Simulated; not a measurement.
# W started on a Si site in rutile SiO2, 72 atoms, charge −1

All numbers come from an electronic-structure code (PAW, plane waves, no spin–orbit coupling) at the single k point (¼, ¼, ¼) without its symmetry partners. The atoms were relaxed with PBEsol in a fixed cell; other functionals are single points on those atoms unless said otherwise. The valence top and gap of the host come from its small cell on a dense mesh, with the band extrema sought between the mesh points, lined up by the mean potential, PBEsol gap 5.35 eV, HSE06 gap 7.50 eV. The charge correction uses an assumed dielectric constant of 11.

Cell: a = 8.389 Å, b = 8.389 Å, c = 8.036 Å, α = 90.00°, β = 90.00°, γ = 90.00°.

Nearest atoms after relaxation, from the placed atom (for vacancies from the middle of the vacant sites): O at 1.96 Å, O at 1.96 Å, O at 1.99 Å, O at 1.99 Å, O at 1.99 Å, O at 1.99 Å, Si at 2.69 Å, Si at 2.69 Å.

Chemical potentials μ are those of reference phases of the elements at zero temperature by the same functional (the usual solids, diamond for C, grey Sn, and the molecules H2, N2, O2, F2, Cl2, Br2 and S8).

| functional | E(defect) − E(host) − Σ nμ + q·E_VBM (eV) | monopole (eV) | alignment (eV) | formation energy at E_F = VBM (eV) | moment (μB) | wall time, shared host |
| --- | --- | --- | --- | --- | --- | --- |
| PBEsol | 9.50 | 0.22 | -0.26 | 9.46 | 1.0 | 8.2 s on NVIDIA GB200 (relaxation) |

Estimate the formation energy and moment that HSE06 gives on these atoms.

10.27 eV at E_F = VBM (10.31 eV before the monopole term 0.22 eV and the alignment -0.26 eV), moment 1.0 μB.

HSE06 one-electron levels near the gap (the ten most localised at most), from the host's valence top, not corrected for the charge's images:

```tsv
level (eV)	spin	filling	atoms sharing it	element of the atom with most weight
-0.17	up	1.00	47.1	spread
-0.15	down	1.00	46.7	spread
3.95	up	1.00	2.4	W
4.12	up	1.00	2.7	W
4.26	down	1.00	2.4	W
6.83	up	0.00	2.4	W
7.12	down	0.00	2.9	W
7.19	down	0.00	2.5	W
```

All elements are taken at their own reference at once; growth conditions shift these energies, within the limits that competing phases set.

One k point and a cell of this size can leave errors of several tenths of an eV in such numbers.
